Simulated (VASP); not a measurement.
Here is a VASP 6.6.1 calculation.

INCAR

```
SYSTEM = MoS2
PREC = Accurate
ENCUT = 520
EDIFF = 1E-7
ISMEAR = 0
SIGMA = 0.02
LREAL = .False.
LASPH = .True.
NELM = 100
ALGO = Normal
ISIF = 2
LWAVE = .False.
LCHARG = .True.
LDIPOL = .True.
IDIPOL = 3
DIPOL = 0.5 0.5 0.500
GGA = PE
IVDW = 12
LELF = .True.
LVHAR = .True.
LVACPOTAV = .True.
NBANDS = 20
```

File KPOINTS:

```
regular mesh
0
Gamma
  12 12 1
  0 0 0
```

POSCAR

```
MoS2
1.0
    3.1540364383      0.0000000000      0.0000000000
   -1.5770182191      2.7314756800      0.0000000000
    0.0000000000      0.0000000000     32.0000000000
Mo S
1 2
Direct
    0.0000000000      0.0000000000      0.5000000000
    0.3333333333      0.6666666667      0.5489830189
    0.3333333333      0.6666666667      0.4510169811
```

Potentials or basis: VASP PAW PBE potentials, release 64 (Mo_sv, S).

Command:

```bash
$ cat potpaw_PBE.64/Mo_sv/POTCAR potpaw_PBE.64/S/POTCAR > POTCAR
$ mpirun -np 1 vasp_std > vasp.out
```

(1) What does it give for the ionisation potential of the upper face?

(2) What does it give for the largest force?

(3) What does it give for the dispersion energy per atom?

Answers

(1) 5.89 eV.

(2) 0.013 eV/Å.

(3) -0.319 eV.

The PBE+D3(BJ) single point behind this (3 atoms in its input) took 1.8 min on one MPI rank of Intel Xeon Platinum 8488C (Sapphire Rapids). The host was shared with other jobs, which can slow a run.
